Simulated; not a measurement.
## Cs2SiO3: from a trial structure to a relaxed crystal

Computed with DFT PBE, scalar-relativistic, plane waves, PAW.

Cs2SiO3 was placed on the MAX phase (312) structure type (P6_3/mmc, No. 194), with Cs in place of C, O in place of Ti, at a guessed volume.

The final relaxation ran on this input, with the default PAW datasets:

```yaml
crystal:
  lattice:
    - [3.2878456848, 0.0, 0.0]
    - [-1.6439228424, 2.8473578868, 0.0]
    - [0.0, 0.0, 23.1908067612]
  atoms:
    - { symbol: Cs, position: [0.3333333333, 0.6666666667, 0.9132497117] }
    - { symbol: Cs, position: [0.6666666667, 0.3333333333, 0.4132497117] }
    - { symbol: Cs, position: [0.6666666667, 0.3333333333, 0.0867502883] }
    - { symbol: Cs, position: [0.3333333333, 0.6666666667, 0.5867502883] }
    - { symbol: Si, position: [0.0, 0.0, 0.25] }
    - { symbol: Si, position: [0.0, 0.0, 0.75] }
    - { symbol: O, position: [0.0, 0.0, 0.5], spin: 0.62 }
    - { symbol: O, position: [0.0, 0.0, 0.0], spin: 0.62 }
    - { symbol: O, position: [0.3333333333, 0.6666666667, 0.2993683849] }
    - { symbol: O, position: [0.6666666667, 0.3333333333, 0.7993683849] }
    - { symbol: O, position: [0.6666666667, 0.3333333333, 0.7006316151] }
    - { symbol: O, position: [0.3333333333, 0.6666666667, 0.2006316151] }
basis:
  ecutwfc: 420
kpoints:
  mp_grid: { grid: [12, 12, 2] }
hamiltonian:
  xc: pbe
scf:
  occupations: { method: gaussian, width: 0.1 }
output:
  forces: true
  stress: true
  eigenvalues: true
  populations: true
magnetization:
  spin_polarized: true
relax:
  adjacent_minimum: "off"
  f_tol: 0.01
  max_steps: 80
  cell: { stress_tol: 0.05 }
```

Launched as:

```bash
dft run input.yaml --threads 1 --pin off --max-ram 2560MiB --backend cpu --events-out ev --progress --plain --runs-dir out
```

It took 6 min on 1 thread of Arm Neoverse V1, with other jobs on the host, peak memory 0.9 GiB.

The program printed at the end:

```
--- Stress (GPa, compression-positive) ---
        0.000496       0.000000       0.000000
        0.000000       0.000496       0.000000
        0.000000       0.000000       0.032871
  P = ⅓ Tr σ = 0.0113 GPa (0.113 kbar)
  k-point 0 ↑: bands = ["-14.0250", "-14.0234", "-13.9103", "-13.9084", "-10.9189", "-10.9161", "-9.4043", "-9.3972", "-7.9265", "-7.9202", "-0.5761", "-0.4434", "-0.0018", "0.2012", "1.4194", "1.4982", "2.3372", "2.3372", "2.3378", "2.3378", "2.3568", "2.3568", "2.3574", "2.3574", "4.6868", "4.6868", "4.6873", "4.6873", "5.8478", "5.8478", "5.8480", "5.8480", "6.3283", "6.4600", "6.5256", "6.6808", "7.4517", "7.4517", "7.4521", "7.4521", "7.6854", "7.7018", "10.1578", "10.2414", "12.3270", "12.3462", "12.5714", "12.5968", "13.2435", "13.2435", "13.2441", "13.2441", "14.5155"]
  k-point 1 ↑: bands = ["-14.0242", "-14.0242", "-13.9093", "-13.9093", "-10.9175", "-10.9175", "-9.4008", "-9.4008", "-7.9233", "-7.9233", "-0.5194", "-0.5194", "0.1077", "0.1077", "1.4604", "1.4604", "2.3375", "2.3375", "2.3375", "2.3375", "2.3571", "2.3571", "2.3571", "2.3571", "4.6870", "4.6870", "4.6870", "4.6870", "5.8479", "5.8479", "5.8479", "5.8479", "6.3721", "6.3721", "6.6255", "6.6255", "7.4518", "7.4518", "7.4518", "7.4518", "7.6935", "7.6935", "10.1994", "10.1994", "12.3362", "12.3362", "12.5844", "12.5844", "13.2437", "13.2437", "13.2437", "13.2437", "14.7237"]
  k-point 2 ↑: bands = ["-13.9555", "-13.9539", "-13.8435", "-13.8416", "-10.8774", "-10.8748", "-9.3789", "-9.3724", "-7.9084", "-7.9027", "-0.5019", "-0.3772", "0.0217", "0.2081", "1.3235", "1.4012", "1.8731", "1.8973", "1.9227", "1.9312", "2.2226", "2.2234", "2.2643", "2.2652", "4.3412", "4.3617", "4.6210", "4.6214", "5.5881", "5.5934", "5.8165", "5.8172", "6.5784", "6.6682", "6.7499", "6.8213", "7.4013", "7.4051", "7.4472", "7.4475", "7.6966", "7.7086", "10.4554", "10.5122", "12.6867", "12.7504", "12.8196", "12.9226", "12.9631", "13.0049", "13.3494", "13.3500", "14.3228"]
  k-point 37 ↓: bands = ["-12.5438", "-12.5438", "-12.5438", "-12.5438", "-10.1459", "-10.1459", "-8.9617", "-8.9617", "-6.9157", "-6.9157", "-1.6051", "-1.6051", "-1.5154", "-1.5154", "-1.4981", "-1.4981", "-1.1138", "-1.1138", "0.1526", "0.1526", "0.6899", "0.6899", "0.7481", "0.7481", "2.2222", "2.2222", "3.5415", "3.5415", "3.6074", "3.6074", "4.5989", "4.5989", "6.7579", "6.7579", "7.3148", "7.3148", "7.5890", "7.5890", "7.6533", "7.6533", "9.4227", "9.4227", "11.5121", "11.5121", "13.2699", "13.2699", "13.3483", "13.3483", "13.7586", "13.7586", "14.4437", "14.4437", "14.6486"]
--- Relaxed structure (3 steps of the walk, 2 accepted, 1 SCFs on fresh bases) ---
  F+E_penalty+E_count = -27351.16819335 eV   max|allowed force component| = 6.786e-3 eV/Å   (the final SCF, on the basis selected at the relaxed cell)
  cell:  # Å, volume = 217.3599 Å³
    - [3.289760, 0.0, 0.0]
    - [-1.644880, 2.849016, 0.0]
    - [0.0, 0.0, 23.191044]
  atoms:
    - { symbol: Cs, position: [0.333333, 0.666667, 0.913192] }
    - { symbol: Cs, position: [0.666667, 0.333333, 0.413192] }
    - { symbol: Cs, position: [0.666667, 0.333333, 0.086808] }
    - { symbol: Cs, position: [0.333333, 0.666667, 0.586808] }
    - { symbol: Si, position: [0.000000, 0.000000, 0.25] }
    - { symbol: Si, position: [0.000000, 0.000000, 0.75] }
    - { symbol: O, position: [0.000000, 0.000000, 0.5] }
    - { symbol: O, position: [0.000000, 0.000000, 0.000000] }
    - { symbol: O, position: [0.333333, 0.666667, 0.299368] }
    - { symbol: O, position: [0.666667, 0.333333, 0.799368] }
    - { symbol: O, position: [0.666667, 0.333333, 0.700632] }
    - { symbol: O, position: [0.333333, 0.666667, 0.200632] }
--- Löwdin populations: 12 sites ---
  site symbol q [e]    m [muB]
     0     Cs      8.0931     0.0004
     1     Cs      8.0931     0.0004
     2     Cs      8.0931     0.0004
     3     Cs      8.0931     0.0004
     4     Si      2.9203    -0.0081
     5     Si      2.9203    -0.0081
     6      O      7.0114     0.5931
     7      O      7.0114     0.5931
     8      O      6.6911    -0.0013
     9      O      6.6911    -0.0013
    10      O      6.6911    -0.0013
    11      O      6.6911    -0.0013
  spilling = 0.012494 (of n_electrons = 80.000000)
```

Total energies depend on the potentials used, so only differences within one code and one set of settings carry meaning.

The result has space group P6_3/mmc (No. 194). Cs has 3 O at 2.77 Å, 3 O at 3.25 Å and 6 Cs at 3.29 Å; Si has 6 O at 2.22 Å; O on Wyckoff site a (2 atoms of the primitive cell) is coordinated by 6 Cs at 2.77 Å and 6 O at 3.29 Å; around O on Wyckoff site f (4 atoms of the primitive cell) lie 3 Si at 2.22 Å and 1 O at 2.29 Å.

Against the elements it lies at -0.56 eV/atom. Energies over the elements count from the elements' standard structures at the same level (O₂ as a molecule), with no empirical corrections.

For metals, differences of a few meV/atom aren't resolved.

Symmetry constrained the relaxation, so the result can be a saddle point.